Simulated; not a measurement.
Method: DFT PBE, scalar-relativistic, plane waves, PAW. All cells share a 420 eV cutoff and Γ-centred k meshes spaced at most about 0.3 Å⁻¹ (about 0.25 or finer for metals, 2π included). No spin polarisation.

Temperature and zero-point effects are left out.

Two forms of Ge4MoW were relaxed alike.

A.

Space group Cmmm (No. 65). a = 4.724 Å, b = 8.286 Å, c = 4.723 Å, α = 90.00°, β = 90.00°, γ = 90.00°
```tsv
atom	site	symmetry	x	y	z
Ge	4i	m2m	0.5000	0.1623	0.0000
Ge	4j	m2m	0.0000	0.1619	0.5000
Mo	2a	mmm	0.0000	0.0000	0.0000
W	2c	mmm	0.5000	0.0000	0.5000
```

B.

Space group P4/mmm (No. 123). a = 3.340 Å, b = 3.340 Å, c = 8.288 Å, α = 90.00°, β = 90.00°, γ = 90.00°
```json
{"atom": "Ge", "site": "2g", "symmetry": "4mm", "x": "0.0000", "y": "0.0000", "z": "0.6627"}
{"atom": "Ge", "site": "2h", "symmetry": "4mm", "x": "0.5000", "y": "0.5000", "z": "0.1614"}
{"atom": "Mo", "site": "1a", "symmetry": "4/mmm", "x": "0.0000", "y": "0.0000", "z": "0.0000"}
{"atom": "W", "site": "1d", "symmetry": "4/mmm", "x": "0.5000", "y": "0.5000", "z": "0.5000"}
```

Question: Which arrangement of the elements on these sites is preferred, and by what margin?

Answer: They are level within the accuracy (under 1 meV/atom apart). The two share one framework of sites and differ in which element sits where. A has space group Cmmm (No. 65), 15.4 Å³/atom and no gap on its mesh; B has space group P4/mmm (No. 123), 15.4 Å³/atom and no gap. Counting Ge atoms around Mo and W (those within 1.25 times the shortest such distance or 1.15 times the sum of covalent radii), A and B both have Mo 10, W 10. In A, Ge on its first site is surrounded by 5 Ge at 2.69–2.77 Å, 2 W at 2.72 Å, 3 Mo at 2.72–2.80 Å and 4 Ge at 3.34 Å; Mo is surrounded by 10 Ge at 2.72–2.80 Å and 4 W at 3.34 Å; W has 10 Ge at 2.72–2.80 Å and 4 Mo at 3.34 Å; 1 more site not described. In B, Ge on its first site has 5 Ge at 2.70–2.77 Å, 4 W at 2.72 Å, 1 Mo at 2.80 Å and 4 Ge at 3.34 Å; around Mo lie 10 Ge at 2.71–2.80 Å and 4 Mo at 3.34 Å; W has 10 Ge at 2.72–2.81 Å and 4 W at 3.34 Å; 1 more site not described. Both come from invented guesses.

For metals, differences of a few meV/atom aren't resolved. Spin–orbit coupling, which can matter for W, is left out. Cells relaxed within their symmetry can be saddle points.
